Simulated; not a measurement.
**Y started on an In site and Y started on an In site, 3.84 Å apart on the ideal sites in bixbyite In2O3, 80 atoms, charge 0**

The calculation used DFT, PBEsol, PAW, plane waves.

Command:

```sh
dft run in.yaml --threads 8 --pin off --max-ram 118750MiB --runs-dir r --events-out ev --progress --plain --backend cuda --devices 0, --max-vram 170GiB
```

The input less its lattice and atoms:

```yaml
crystal:
  symmetry: { detect: false }
kpoints:
  mp_grid: { grid: [1, 1, 1], shift: [0.25, 0.25, 0.25] }
hamiltonian:
  xc: pbesol
scf:
  occupations: { method: fermi_dirac, width: 0.01 }
relax:
  f_tol: 0.03
  max_steps: 80
  escape_saddle: false
  adjacent_minimum: "off"
output:
  forces: true
  eigenvalues: true
  populations: true
```

Start:

```xyz
80
Lattice="10.1614 0.0000 0.0000 0.0000 10.1614 0.0000 0.0000 0.0000 10.1614" Properties=species:S:1:pos:R:3 pbc="T T T"
Y     2.5258    2.5513    2.5638
Y     5.4024    5.0952    2.5869
In    4.7401    0.0479    2.5215
In    0.3744    0.0125    7.6007
In    2.5476    4.7490   10.1437
In    7.6449    0.3668   10.1467
In   10.1428    2.5452    4.7196
In    0.0272    7.6348    0.3595
In    0.3764    5.0805    2.5113
In    2.5302    0.3307    5.1271
In    5.0939    2.5484    0.3813
In    7.6161    5.3644    0.0133
In    2.5416    9.8019    0.0014
In    5.0618    2.5375    5.4035
In    5.4046    0.0342    7.6134
In    9.8043    0.0032    2.5574
In    7.6284    2.5245    2.5414
In    7.6179    4.7157    5.0935
In    2.5347    5.4360    5.0716
In    0.0189    7.6252    5.4391
In   10.1549    2.5597    9.8501
In    2.5386    7.6233    2.5369
In    5.0979    7.5856    4.7362
In    2.5398    2.5396    7.6065
In    4.7137    5.0697    7.5981
In    7.5806    7.6024    7.6187
In    2.5180    7.6746    7.6163
In    7.6191    7.6404    2.5723
In    7.6184    2.5600    7.6277
In    9.8039    5.0881    7.6210
In    7.6068    9.7994    5.0555
In    5.1284    7.6468    9.8357
O     3.9461    1.6093    3.8557
O     6.1676    3.5032    3.8632
O     1.1109    1.5659    6.3014
O     3.8847    3.9178    1.5626
O     3.8996    6.1555    3.5127
O     6.2844    1.1281    1.5857
O     1.5634    3.8885    3.9842
O     3.5109    3.8726    6.1879
O     1.5916    6.2946    1.0809
O     1.1272    3.5060    1.1758
O     1.1906    1.1240    3.4925
O     3.5346    1.1983    1.1164
O     6.2203    6.6603    1.1847
O     3.9940    8.6008    1.1878
O     8.5728    8.9556    1.1068
O     6.6618    3.8803    1.1200
O     8.9749    1.1507    8.5553
O     6.6644    1.1999    6.1904
O     8.5427    1.1603    3.9490
O     3.8922    1.1384    6.6911
O     8.9884    3.5034    6.2744
O     9.0482    1.5904    1.2169
O     8.9326    3.9814    3.5440
O     8.9538    6.1663    1.6108
O     1.1002    8.5605    8.9727
O     1.1986    6.1539    6.6395
O     1.1736    3.9758    8.6027
O     1.1100    6.6458    3.9047
O     6.2973    9.0214    3.5154
O     1.1942    9.0512    1.5722
O     3.4653    8.9753    3.9533
O     1.5962    8.9405    6.2182
O     3.5136    6.3024    9.0497
O     3.9703    3.4973    8.9593
O     6.1875    1.5418    8.9747
O     1.5864    1.2032    9.0296
O     9.0083    6.6366    8.9663
O     8.9437    9.0391    6.6571
O     6.6632    8.9439    8.9959
O     6.1968    8.5854    6.2669
O     3.9742    6.6622    6.2891
O     9.0531    8.5639    3.8971
O     6.3129    6.1850    8.6043
O     6.2949    3.9579    6.6720
O     3.8793    9.0333    8.6023
O     8.5704    6.3018    6.1962
O     6.6335    6.2604    3.9656
O     8.5724    3.8925    9.0349
```

Steps:

```
 step  energy less the first (eV)  largest force component (eV/Å)
start                       0.000                           1.751
    1                      -0.940                           0.355
    2                      -1.090                           0.051
    3                      -1.091                           0.008
```

End:

```xyz
80
Lattice="10.1614 0.0000 0.0000 0.0000 10.1614 0.0000 0.0000 0.0000 10.1614" Properties=species:S:1:pos:R:3 pbc="T T T"
Y     2.5080    2.5231    2.5185
Y     5.4284    5.0894    2.5309
In    4.7517   10.1432    2.5296
In    0.3502    0.0016    7.6299
In    2.5088    4.7504   10.1347
In    7.6292    0.3400    0.0017
In   10.1389    2.5285    4.7540
In   10.1614    7.6239    0.3523
In    0.3158    5.1001    2.5550
In    2.5501    0.3332    5.1021
In    5.0906    2.5302    0.3038
In    7.6358    5.4247   10.1448
In    2.5508    9.7967   10.1499
In    5.0981    2.5234    5.4334
In    5.4316   10.1574    7.6259
In    9.8032   10.1459    2.5544
In    7.6295    2.5278    2.5267
In    7.6258    4.7404    5.0946
In    2.5109    5.4381    5.1017
In   10.1546    7.6313    5.4409
In   10.1448    2.5447    9.7992
In    2.5161    7.6331    2.5592
In    5.0689    7.6351    4.7576
In    2.5439    2.5390    7.6147
In    4.7351    5.0778    7.6153
In    7.6234    7.6213    7.6252
In    2.5438    7.6204    7.6298
In    7.6277    7.6315    2.5572
In    7.6225    2.5395    7.6187
In    9.8188    5.0842    7.6187
In    7.6171    9.8164    5.0884
In    5.0914    7.6228    9.8129
O     4.0008    1.5477    3.8945
O     6.2160    3.4917    3.8900
O     1.1197    1.5690    6.2866
O     3.8538    3.9806    1.5046
O     3.8299    6.2134    3.5398
O     6.2834    1.1124    1.5627
O     1.5263    3.9014    4.0042
O     3.5162    3.8803    6.1801
O     1.5621    6.2852    1.1278
O     1.0367    3.5542    1.1719
O     1.1676    1.0616    3.5577
O     3.5511    1.1619    1.0660
O     6.2332    6.6770    1.1816
O     3.9624    8.5635    1.2060
O     8.5943    8.9609    1.1238
O     6.6763    3.8423    1.0550
O     8.9629    1.1157    8.5895
O     6.6583    1.1933    6.2070
O     8.5765    1.1976    3.9647
O     3.8865    1.1125    6.6618
O     9.0399    3.5109    6.2820
O     9.0576    1.5554    1.1980
O     8.9457    3.9616    3.5113
O     8.9478    6.2045    1.5754
O     1.1187    8.5884    8.9682
O     1.1962    6.2100    6.6652
O     1.2006    3.9602    8.5701
O     1.0827    6.6658    3.8900
O     6.2775    9.0419    3.5185
O     1.1995    9.0562    1.5702
O     3.5108    8.9708    3.9656
O     1.5725    8.9610    6.2136
O     3.5149    6.2791    9.0455
O     3.9611    3.5098    8.9450
O     6.2106    1.5575    8.9503
O     1.5711    1.2000    9.0535
O     9.0520    6.6552    8.9675
O     8.9634    9.0494    6.6608
O     6.6588    8.9618    9.0471
O     6.1979    8.5969    6.2902
O     3.9621    6.6526    6.2910
O     9.0364    8.5959    3.8980
O     6.2804    6.1947    8.5873
O     6.2801    3.9617    6.6512
O     3.8917    9.0363    8.5905
O     8.5994    6.2788    6.2138
O     6.6629    6.3197    4.0247
O     8.5972    3.8880    9.0215
```

The calculation finished and met its thresholds.

Time: 3.9 s of wall time on one NVIDIA GB200 with 8 processor threads, on a host shared with other runs; peak host memory 2 GiB.

How much energy did the relaxation gain, and which atom moved most?

1.09 eV in 3 steps, from a start with small random displacements; atom 42 (O) moved 0.10 Å, the median atom 0.04 Å (drift of the whole cell removed).

The one k point has no symmetry partners, which can distort the end along one axis.
